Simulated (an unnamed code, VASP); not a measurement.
**MgTe in VASP and in the unnamed code**

The input INCAR:

```
PREC = Accurate
ENCUT = 520
EDIFF = 1E-6
ISMEAR = -1
SIGMA = 0.02
LREAL = F
LASPH = T
NELM = 100
ALGO = Normal
ISIF = 2
LWAVE = F
LCHARG = T
GGA = PE
LELF = T
LVHAR = T
NBANDS = 16
```

File KPOINTS:

```
regular mesh
0
Gamma
  12 12 4
```

Contents of POSCAR:

```
MgTe
1.0
    4.2333818744      0.0000000000      0.0000000000
   -2.1166909372      3.6662162472      0.0000000000
    0.0000000000      0.0000000000      6.8988145496
Mg Te
2 2
Direct
    0.0000000000      0.0000000000      0.0000000000
    0.0000000000      0.0000000000      0.5000000000
    0.3333333333      0.6666666667      0.2500000000
    0.6666666667      0.3333333333      0.7500000000
```

Input for the unnamed code:

```yaml
crystal:
  lattice:
    - [4.2333818744, 0.0, 0.0]
    - [-2.1166909372, 3.6662162472, 0.0]
    - [0.0, 0.0, 6.8988145496]
  atoms:
    - { symbol: Mg, position: [0.0, 0.0, 0.0] }
    - { symbol: Mg, position: [0.0, 0.0, 0.5] }
    - { symbol: Te, position: [0.3333333333, 0.6666666667, 0.25] }
    - { symbol: Te, position: [0.6666666667, 0.3333333333, 0.75] }
kpoints:
  mp_grid: { grid: [12, 12, 4] }
  band_path:
    path:
      - [0.0, 0.0, 0.0]
      - [0.5, 0.0, 0.0]
      - [0.3333333333, 0.3333333333, 0.0]
      - [0.0, 0.0, 0.5]
      - [0.5, 0.0, 0.5]
      - [0.3333333333, 0.3333333333, 0.5]
    npoints: 1
hamiltonian:
  xc: pbe
scf:
  occupations: { method: fermi_dirac, width: 0.02 }
  n_extra_bands: 5
output:
  forces: true
  stress: true
  eigenvalues: true
```

Change from the starting cell: hydrostatic strain +0.6%.

Alike in both runs: task single point; functional PBE; k mesh 12 × 12 × 4; occupations fermi-dirac, width 0.02 eV; no spin polarisation.

|  | VASP | unnamed code |
| --- | --- | --- |
| version | VASP 6.6.1 | unnamed code |
| potentials or method | VASP PAW PBE potentials, release 64 (Mg, Te) | plane waves, PAW |
| plane-wave cutoff (eV) | 520 | 420 |
| valence electrons in the cell | 16 | 52 |

```csv
,VASP,unnamed code,unnamed code less VASP
gap on the k mesh at the Fermi level (eV),0.83,0.85,+0.024
pressure (GPa),-0.2,-0.1,+0.06
largest component of the traceless stress (GPa),0.12,0.09,-0.026
```

With one functional, cell and mesh, what is left measures potentials, basis and numerics. The two sets of potentials don't hold the same shells in valence.

Caveats: spin-orbit coupling is left out, which moves the levels of the heavy elements. A k mesh can miss the band edges.

Time and hardware:

|  | VASP | unnamed code |
| --- | --- | --- |
| wall time | not given | 6.2 s |
| run on | 1 core | 4 threads |
| processor | Intel Xeon 6975P-C (Granite Rapids) | not recorded |
| launch command | `mpirun -np 1 vasp_std > vasp.out` | `dft run input.yaml --threads 4 --pin off --max-ram 3686MiB --backend cpu --events-out ev --progress --plain --runs-dir out` |

Each time is that of a single run on a shared host, so it is rough. A time includes anything else that the run computed. The unnamed code was a development build.
